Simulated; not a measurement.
# Is this Y2AlN3 structure a true minimum?

The structure comes from a generated guess, relaxed at this level; another structure or a mixture of phases may lie lower.

Theory: DFT PBE, scalar-relativistic, plane waves, PAW. Plane waves to 420 eV, a k mesh through Γ of 12×12×6 on the computed 6-atom cell and Gaussian smearing (0.02 eV); no spin polarisation.

The cell below (6 atoms, space group P-3m1 (No. 164)) is relaxed within its symmetry.

```cif
data_structure
_symmetry_space_group_name_H-M 'P 1'
_symmetry_Int_Tables_number 1
_cell_length_a 3.3148
_cell_length_b 3.3148
_cell_length_c 7.9774
_cell_angle_alpha 90.000
_cell_angle_beta 90.000
_cell_angle_gamma 120.000
_cell_volume 75.91
loop_
_atom_site_label
_atom_site_type_symbol
_atom_site_fract_x
_atom_site_fract_y
_atom_site_fract_z
_atom_site_occupancy
Y1 Y 0.66667 0.33333 0.81815 1
Y2 Y 0.33333 0.66667 0.18185 1
Al1 Al 0.00000 0.00000 0.50000 1
N1 N 0.33333 0.66667 0.64009 1
N2 N 0.66667 0.33333 0.35991 1
N3 N 0.00000 0.00000 0.00000 1
```

For the test a repeat of it with 12 atoms (edges 3.31, 5.74, 7.98 Å) was strained at random (σ = 1.5 % a component), the atoms were moved at random (σ = 0.05 Å), and all was relaxed again on a coarse 4×2×2 mesh (in the run’s order of axes) with 0.10 eV smearing, with no symmetry imposed.

**Question.** Is the structure stable against such a distortion?

**Answer.** It returns, within 1 meV/atom of the unmoved cell on that mesh and with the same symmetry when read at 0.1 Å (P2/c at 0.01 Å, so small strains and shifts remain). So it is stable against the distortions that fit this cell and that this random move excites. Modes that don't fit the cell aren't tested.

Wall times, where recorded: PBE single point (12 atoms), 11 s; PBE cell relaxation (2 runs, 6 to 12 atoms), 79 to 96 s each. They ran on one thread of Intel Xeon at 2.5 GHz (Skylake/Cascade Lake). Launch command: `dft run input.yaml --threads 1 --pin off --max-ram 2560MiB --backend cpu --events-out ev --progress --plain --runs-dir out`. Each time covers all that its run computed. The hosts were shared, so the times are rough. The program was a development build.
